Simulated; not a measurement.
# Zn4S3O under compression: one row to predict

It was reached by relaxing an invented guess, and it needn't be the stable form of this composition.

The calculation used an electronic-structure code, DFT PBE, scalar-relativistic, plane waves, PAW. Plane waves to 420 eV, an 8×8×4 mesh through Γ for the 8-atom cell and 0.02 eV Gaussian smearing; no spin polarisation.

```xyz
8
Lattice="3.7317 0.0000 0.0000 0.0000 3.7317 0.0000 0.0000 0.0000 10.2698" Properties=species:S:1:pos:R:3 pbc="T T T"
Zn    1.8658    0.0000    6.0691
Zn    0.0000    1.8658    8.8613
Zn    1.8658    0.0000    1.4085
Zn    0.0000    1.8658    4.2008
S     0.0000    0.0000    7.4623
S     1.8658    1.8658    0.0000
S     0.0000    0.0000    2.8075
O     1.8658    1.8658    5.1349
```

The cell was set to several volumes, with shape and atoms relaxed at each where symmetry leaves them free. Pressure is positive in compression, and energies count from the lowest row.

```
row  V (Å³/atom)  P (GPa)  ΔE (meV/atom)  gap on mesh (eV)
  1       15.731    13.35           79.9              1.80
  2       16.268        ?              ?                 ?
  3       16.804     5.62           17.8              1.54
  4       17.340     2.58            4.2              1.44
  5       17.877     0.00            0.0              1.35
  6       18.413    -2.20            3.8              1.26
  7       18.949    -4.07           14.4              1.18
  8       19.664    -6.14           37.3              1.08
```

**Question.** Find B = −V·ΔP/ΔV from rows 4 and 6 and from rows 1 and 3, and from the two its slope B′ and its value B0 at zero pressure.

**Answer.** Rows 4 and 6 give −(17.340 + 18.413)/2 × (-2.20 − (2.58))/(18.413 − 17.340) = 79.6 GPa at a mean pressure of 0.19 GPa. Rows 1 and 3 give −(15.731 + 16.804)/2 × (5.62 − (13.35))/(16.804 − 15.731) = 117.2 GPa at a mean pressure of 9.48 GPa. So B′ = (117.2 − 79.6)/(9.48 − (0.19)) = 4.05 and B0 = 79.6 − 4.05 × (0.19) = 78.8 GPa. A third-order Birch–Murnaghan fit to all the energies gives B0 = 79.3 GPa and B′ = 4.3.

**Question.** Estimate the pressure and energy of row 2.

**Answer.** From row 5, V0 = 17.877 × (1 + (0.00)/78.8) = 17.877 Å³/atom. Murnaghan's form P = (B0/B′)·[(V0/V)^B′ − 1] gives (78.8/4.05) × [(17.877/16.268)^4.05 − 1] = 9.05 GPa; the computed pressure is 9.19 GPa, so the estimate is off by -0.14 GPa. The work of compression from row 3, with the mean of the two pressures, gives ΔE = 17.8 + (9.05 + 5.62)/2 × (16.804 − 16.268)/160.2 × 1000 = 42.3 meV/atom (1 eV/Å³ = 160.2 GPa); the computed value is 42.4 meV/atom.

**Question.** Fit the gap against pressure through the other rows and estimate it at the computed pressure of row 2.

**Answer.** Over the 7 rows the mean pressure is 1.3057 GPa and the mean gap is 1.379 eV. The sums of products of deviations are S_xx = 263.6 and S_xy = 9.594, so the slope is 9.594/263.6 = 0.0364 (r = 1.00, rms misfit 0.02 eV). At 9.19 GPa the line gives 1.379 + (0.0364) × (9.19 − 1.3057) = 1.67 eV. The computed value is 1.66 eV, so the line is off by +0.01 eV, no more than the largest miss among the fitted rows (0.03 eV).

Kohn–Sham gaps at this level usually fall short of measured ones. All volumes keep the k mesh of the relaxed cell. A later test with randomly moved atoms came back to the same energy, though modes that don't fit the test's cell weren't probed.

Wall times with 8 atoms in the input, where recorded: PBE cell relaxation, 33 s; PBE fixed-volume relaxation (7 runs), 30 to 48 s each. They ran on one thread of AMD EPYC 9R45 (Zen 5). Launch command: `dft run input.yaml --threads 1 --pin off --max-ram 2560MiB --backend cpu --events-out ev --progress --plain --runs-dir out`. The times give a sense of scale, and aren't a controlled comparison. The hosts were shared with other jobs. The program was a development build.
